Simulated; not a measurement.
The elements of this relaxed trial crystal are hidden behind letters.

```
lattice vectors (Å)
   4.5938    0.0000    0.0000
   0.0000    4.7000    0.0000
   0.0000    0.0000    6.8190
fractional positions
X 0.5000 0.5000 0.7335
X 0.5000 0.5000 0.2665
X 0.5000 0.0000 0.0000
Z 0.5000 0.0000 0.5000
Z 0.0000 0.5000 0.0000
Z 0.0000 0.5000 0.5000
Q 0.0000 0.0000 0.7601
Q 0.0000 0.0000 0.2399
```

Level of theory: DFT PBE, scalar-relativistic, plane waves, PAW. Settings of the last relaxation (8-atom cell): 420 eV, 8×8×6 k points, Gaussian smearing of 0.10 eV, no spin polarisation.

- Space group: Pmmm (No. 47)
- Conventional cell: a = 4.594 Å, b = 4.700 Å, c = 6.819 Å
- Volume per atom: 18.40 Å³
- Density: 8.10 g/cm³
- Formation energy: +0.04 eV/atom
- Gap on the 8×8×6 mesh of the 8-atom cell: 0 eV (a metal)

Energies are uncorrected and count from the elements' standard states at the same level.

**Question.** X is a d-block element of period 4, Z is a p-block element of period 5 and Q is a d-block element of period 5. Which elements are they?

**Answer.** X = Ti, Z = Te, Q = Mo, so the formula is Ti3Te3Mo2. Density times volume gives a mean mass of 8.10 × 18.40/1.6605 = 89.8 u per atom, and this set has 89.8 u. Ti on a site of symmetry mm2 has 6 Te at 2.79–2.93 Å, 2 Ti at 2.97 Å, 1 Ti at 3.18 Å, 4 Mo at 3.29 Å and 1 Ti at 3.63 Å; around Te on its first site lie 4 Ti at 2.84 Å, 4 Mo at 2.90 Å, 4 Te at 3.29 Å and 2 Ti at 3.41 Å; around Mo lie 2 Ti at 2.82 Å, 6 Te at 2.86–2.94 Å, 1 Mo at 3.27 Å, 4 Ti at 3.29 Å and 1 Mo at 3.55 Å; 3 more sites not described. Other sets within the hints have nearly the same mass, so mass alone doesn't settle it; this one was computed.

These runs have no spin–orbit coupling, which can matter for Te. Symmetry constrained the relaxation, so the result can be a saddle point. Another cell of the same search, in P-62m, lies 110 meV/atom lower, so this cell isn't the stable form at this level.

Wall time of the runs with 8 atoms in the input, where recorded: PBE single point, 82 s; PBE cell relaxation (3 runs), 2 to 5.9 min each. They ran on one thread of Intel Xeon Platinum 8259CL (Skylake/Cascade Lake). Launch command: `dft run input.yaml --threads 1 --pin off --max-ram 2560MiB --backend cpu --events-out ev --progress --plain --runs-dir out`. This isn't a like-for-like benchmark. The hosts were shared with other jobs. The program was a development build.
